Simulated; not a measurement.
# Two states of Mn$_{3}$GaC

```yaml
crystal:
  lattice:
    - [3.89988, 0.00000, 0.00000]
    - [-0.03215, -3.91109, 0.00000]
    - [0.00000, 0.00000, 22.93839]
  atoms:
    - { symbol: Ga, position: [0.01835, 0.99950, 0.45649] }
    - { symbol: Ga, position: [0.01684, 0.01994, 0.62944] }
    - { symbol: Mn, position: [0.49337, 0.52498, 0.45372] }
    - { symbol: Mn, position: [0.52196, 0.50882, 0.62648] }
    - { symbol: Mn, position: [0.50724, 0.02477, 0.37294] }
    - { symbol: Mn, position: [0.50067, 0.00710, 0.54063] }
    - { symbol: Mn, position: [0.03043, 0.48640, 0.37056] }
    - { symbol: Mn, position: [0.00864, 0.50449, 0.54014] }
    - { symbol: C, position: [0.48234, 0.51012, 0.37170] }
    - { symbol: C, position: [0.51019, 0.51882, 0.53944] }
```

Single point with r2SCAN, dipole correction along c. Cutoff 500 eV, PAW datasets, 5×5×1 Γ-centred k mesh, fermi-dirac filling (width 0.1 eV).

State A: Mn3 up, Mn4 up, Mn5 up, Mn6 up, Mn7 up, Mn8 up (collinear spin). State B: Mn3 up, Mn4 down, Mn5 up, Mn6 down, Mn7 up, Mn8 down (collinear spin).

**Question.** Compare the two self-consistent states.

**Answer.** State B is lower by 9.5 meV an atom at zero smearing; in free energy at this smearing B lies -8.8 meV an atom from A. So small a gap isn't resolved on this mesh where a state is a metal.

```tsv
state	free energy (meV/atom)	largest moment in a small sphere (μB)	net moment (μB/cell)	gap on mesh (eV)	pressure (GPa)	largest force (eV/Å)
A	8.8	3.36	19.46	metal	1.6	3.82
B	0.0	3.42	0.35	metal	2.1	3.83
```

Origin: a slab in vacuum, so it need not be a known compound. Caveats: the exchange-correlation potential is rough where the density is thin; the k mesh is coarse if the cell is a metal; atoms or cell far from equilibrium; stress is the mean over slab and vacuum.

Timing: of two timed runs behind this (inputs of 10 atoms), the shorter needed 3 min of wall time and the longer 3.3 min, on 2 threads (processor not recorded). The program was a development build.
